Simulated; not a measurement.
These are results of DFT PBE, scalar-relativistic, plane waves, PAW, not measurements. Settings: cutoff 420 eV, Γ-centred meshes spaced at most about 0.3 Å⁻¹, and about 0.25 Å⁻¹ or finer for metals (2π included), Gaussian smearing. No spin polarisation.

All energies are static (0 K, no zero-point motion).

Two forms of MgSi3N2 were relaxed alike.

A.

```
CELL_PARAMETERS angstrom
2.36878 1.36761 4.89537
-2.36878 1.36761 4.89537
0.00000 -2.73523 4.89537
ATOMIC_POSITIONS crystal
Mg 0.00000 0.00000 0.00000
Si 0.00000 0.50000 0.00000
Si 0.50000 0.00000 0.00000
Si 0.00000 0.00000 0.50000
N 0.74432 0.74432 0.74432
N 0.25568 0.25568 0.25568
```

B.

```
CELL_PARAMETERS angstrom
5.47852 0.00000 0.00000
-2.73926 4.74454 0.00000
0.00000 0.00000 2.81700
ATOMIC_POSITIONS crystal
Mg 0.00000 0.00000 0.00000
Si 0.50000 0.00000 0.50000
Si 0.50000 0.50000 0.50000
Si 0.00000 0.50000 0.50000
N 0.33333 0.66667 0.00000
N 0.66667 0.33333 0.00000
```

Task: Which is lower in energy, and by how much?

Result: B is lower, by 10 meV/atom. A has space group R-3m (No. 166), 15.9 Å³/atom and no gap on its mesh; B has space group P6/mmm (No. 191), 12.2 Å³/atom and no gap. The shortest distance is 1.89 Å (Si–N) in A and 2.12 Å (Si–N) in B. A holds Si–Si nets (shortest 2.37 Å); in B the shortest Si–Si distance is 2.74 Å, near bonding range too. The denser one is the lower, and pressure would at first widen the difference. Even the lower one lies +0.59 eV/atom against the reference forms of the elements (uncorrected), so neither is stable at this level. In A, Mg is surrounded by 6 Si at 2.80 Å and 6 N at 2.96 Å; Si is surrounded by 2 N at 1.89 Å, 4 Si at 2.37 Å and 2 Mg at 2.80 Å; around N lie 3 Si at 1.89 Å and 3 Mg at 2.96 Å. In B, Mg has 2 Mg at 2.82 Å, 12 Si at 3.08 Å and 6 N at 3.16 Å; Si has 4 N at 2.12 Å, 6 Si at 2.74–2.82 Å and 4 Mg at 3.08 Å; around N lie 6 Si at 2.12 Å, 2 N at 2.82 Å, 3 N at 3.16 Å and 3 Mg at 3.16 Å. Both come from invented guesses. The lowest form computed isn't among them: it has space group Fmmm (No. 69), 18.0 Å³/atom and lies 0.41 eV/atom below the best shown.

The k mesh leaves some 4 meV/atom of noise in the energy of each metallic cell. Cells relaxed within their symmetry can be saddle points. Some candidate types were left out of the draw beforehand, so a known form may be missing.
